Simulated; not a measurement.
**Zone-centre phonons of HgSe at 2.5 GPa: input and output**

Method: DFT LDA, scalar-relativistic, plane waves, PAW.

Launched with:
```bash
dft run input.yaml --threads 1 --pin off --max-ram 1228MiB --backend cpu --events-out ev --progress --plain --runs-dir out
```

Input (bare energies are in eV):
```yaml
crystal:
  lattice:
    - [3.4478, 0.0, 0.0]
    - [0.0, 3.4478, 0.0]
    - [0.0, 0.0, 3.4478]
  atoms:
    - { symbol: Hg, position: [0.0, 0.0, 0.0] }
    - { symbol: Se, position: [0.5, 0.5, 0.5] }
basis:
  ecutwfc: 420
kpoints:
  mp_grid: { grid: [12, 12, 12] }
hamiltonian:
  xc: lda
scf:
  occupations: { method: fermi_dirac, width: 0.15 }
output:
  eigenvalues: true
phonons:
  method: dfpt
  eigenvectors: true
```

Results section of the output:
```
--- Phonons (Γ-DFPT): 2 representative perturbations + reference, on 196 of 1728 k-points (Σ response iterations 6) ---
  k mesh reduced under 8 symmetry operations, with k and −k counted as one. Each operation leaves every solved perturbation unchanged. A smaller set is not used because it would not reduce the number of displacements ...
  ASR residual: 1.143e-4 → 0.000e0 eV/Å²; symmetrization residual: 9.428e-7 eV/Å²
  ASR residual per site (eV/Å²): 1.14e-4 9.78e-5
  Γ frequencies (cm⁻¹): 0.00 0.00 0.00 74.96 74.96 74.96
  non-analytic LO–TO correction: not included (Born effective charges unavailable; polar crystals: no LO–TO splitting at Γ)
```

The cell is the ideal cubic caesium chloride prototype; this isn't the usual structure of the compound. In a metal, frequencies and elastic constants depend on the k mesh and the smearing, soft modes and shear constants most. Spin–orbit coupling is left out, which matters for heavy elements. A semilocal functional can close a gap that the real compound has.

Timing: the LDA phonon run behind this took 87 s of wall time on one thread (processor not recorded). The program was a development build.
